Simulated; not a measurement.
input.yaml

```yaml
crystal:
  lattice:
    - [3.4913698385, 0.0, 0.0]
    - [-1.7456849193, 3.0236149742, 0.0]
    - [0.0, 0.0, 11.3330246652]
  atoms:
    - { symbol: Pb, position: [1.0, 1.0, 0.0] }
    - { symbol: Pb, position: [1.0, 1.0, 0.5] }
    - { symbol: Pb, position: [0.3333333333, 0.6666666667, 0.25] }
    - { symbol: Pb, position: [0.6666666667, 0.3333333333, 0.75] }
hamiltonian:
  xc: pbesol
  pseudopotentials:
    kind: paw
    paw:
      Pb: "pseudopotentials/Pb.paw"
basis:
  ecutwfc: 420
  fft_grid_basis: typed
kpoints:
  mp_grid: { grid: [12, 12, 4], shift: [0, 0, 0] }
magnetization:
  spin_polarized: false
scf:
  occupations: { method: fermi_dirac, width: 0.1 }
  lower_state_search: "off"
output:
  stress: true
```

Terminal output

```
Warning: the record states the generating functional pbe (its physics header spells it `PBE`), which answers neither for hamiltonian.xc's functional nor for the pbesol family's — results may be inconsistent (PPs are generated against a specific XC)
Engine: dft, x86_64-unknown-linux-gnu
Pseudopotentials: kind: paw
Pseudopotential: Pb, paw, valence charge 14, recommended cutoff 420 eV (normal) 
Functional definition: PBEsol
  exchange = pbesol_x
  correlation = pbesol_c
Crystal: 4 atoms, lattice volume = 119.638 Å³
Basis set: ecut = 420 eV, 2323 PW (Γ)
Bands: 32, of which v1, the nominal top of the filled ones, is band 28 counted from 1 (27 counted from 0)
Symmetry: 24 space group operations
Space group: P63/mmc (ITA 194), of the structure as read, at distance tolerance 4.9e-5 Å
k-points: 57 of 576
Non-local potential: Pb, projectors of the file, l = 0: 2, l = 1: 2, l = 2: 2, l = 3: 2
PAW form: soft (Blöchl's): semilocal exchange-correlation on the pseudo side does not see the compensation charge
PAW frozen core: Pb, regenerated for the run's functional, and the local potential with it (the file was generated under x = pbe(κ = 0.804, μ = 0.2195149727645171), c = pbe(β = 0.06672455060314922))
PAW one-centre angular grid: Pb, 590 points (default); XC on 64 Gauss nodes
Initial density: superposition of atomic densities (neutral atoms: chi_scale 0, normalization atom), corrected by the library's trained network
Initial wavefunctions: pseudopotential atomic-orbital guess
Functional: x = pbesol(κ = 0.804, μ = 0.12345679012345678), c = pbesol(β = 0.046)
SCF iter   1: F=—  HF=-47019.788558 eV  |F-HF|=—  |Δ(HF+E_count)|=         —  Δρ=2.20e-3  dr2=5.08e-3  ethr=1.77e-3  ⟨swp⟩=8.8  Hψ=19037  notcnv=0  defer=1
automatic band count: the SCF goes on with 36 bands, as 32 were too few: the levels above may hold too much charge
SCF iter   2: F=—  HF=-47019.786959 eV  |F-HF|=—  |Δ(HF+E_count)|=   1.60e-3  Δρ=1.15e-3  dr2=1.61e-3  ethr=9.08e-6  ⟨swp⟩=2.4  Hψ=3888  notcnv=0  defer=2
SCF iter   3: F=—  HF=-47019.786383 eV  |F-HF|=—  |Δ(HF+E_count)|=   5.75e-4  Δρ=1.70e-4  dr2=5.69e-5  ethr=2.87e-6  ⟨swp⟩=2.0  Hψ=3455  notcnv=0  defer=2
SCF iter   4: F=—  HF=-47019.786388 eV  |F-HF|=—  |Δ(HF+E_count)|=   4.17e-6  Δρ=6.94e-5  dr2=9.20e-6  ethr=1.02e-7  ⟨swp⟩=2.0  Hψ=2444  notcnv=0  defer=2
SCF iter   5: F=—  HF=-47019.786385 eV  |F-HF|=—  |Δ(HF+E_count)|=   2.48e-6  Δρ=1.67e-5  dr2=3.15e-7  ethr=1.64e-8  ⟨swp⟩=2.0  Hψ=3585  notcnv=0  defer=2
SCF iter   6: F=-47019.786385 eV  HF=-47019.786385 eV  |F-HF|=6.37e-9  |Δ(HF+E_count)|=   8.14e-8  Δρ=3.53e-6  dr2=2.13e-8  ethr=1.79e-10  ⟨swp⟩=4.2  Hψ=6956  notcnv=0
SCF 1 converged in 6 iterations: F = -47019.786385 eV  dr2 = 2.13e-8
SCF converged after 6 iterations
Free energy (F): -47019.786385 eV
Harris-Foulkes:  -47019.786385 eV  (|F-HF|=6.37e-9)
Internal energy: -47019.719300 eV  (E = F + TS)
E sigma→0 (E₀):  -47019.752842 eV
Entropy (-TS):   -0.067085 eV (-16.771 meV/atom)
Fermi energy:    11.010265 eV
--- Per-component energies (eV) ---
  E_band       = -143.461082
  E_kinetic    = 1157.276134
  E_local      = -4031.022087  (includes V_loc(G=0)·N_el)
  E_nonlocal   = 1406.571299
  E_hartree    = 1598.505966
  E_xc         = -876.787345
  E_vxc        = -531.959040  (∫ρ·V_xc dr)
  E_paw        = -41022.448332  (= ΣΔE_a)
  E_vpaw       = -1341.343762  (= ΣTr[D̂ρ^β])
  E_aug_tail   = 0.000183  (compensation charges beyond the density's cutoff)
  E_ewald      = -5252.063584
  E_core_change = 0.248466  (= ΣΔE_core)
  E_smearing   = -0.067085  (= −TS)
  E_closure    = -0.000000  (closes the sum)
  Σ components = -47019.786385   (vs F -47019.786385, Δ=0.00e0)
--- Stress (GPa, compression-positive) ---
        0.020359       0.000000       0.000000
        0.000000       0.020359      -0.000000
        0.000000      -0.000000       0.438098
  P = ⅓ Tr σ = 0.1596 GPa (1.596 kbar)
```

Run time: the PBEsol equation of state behind this (4 atoms in its input) took 4.5 s of wall time on 2 threads (processor not recorded). The program was a development build.
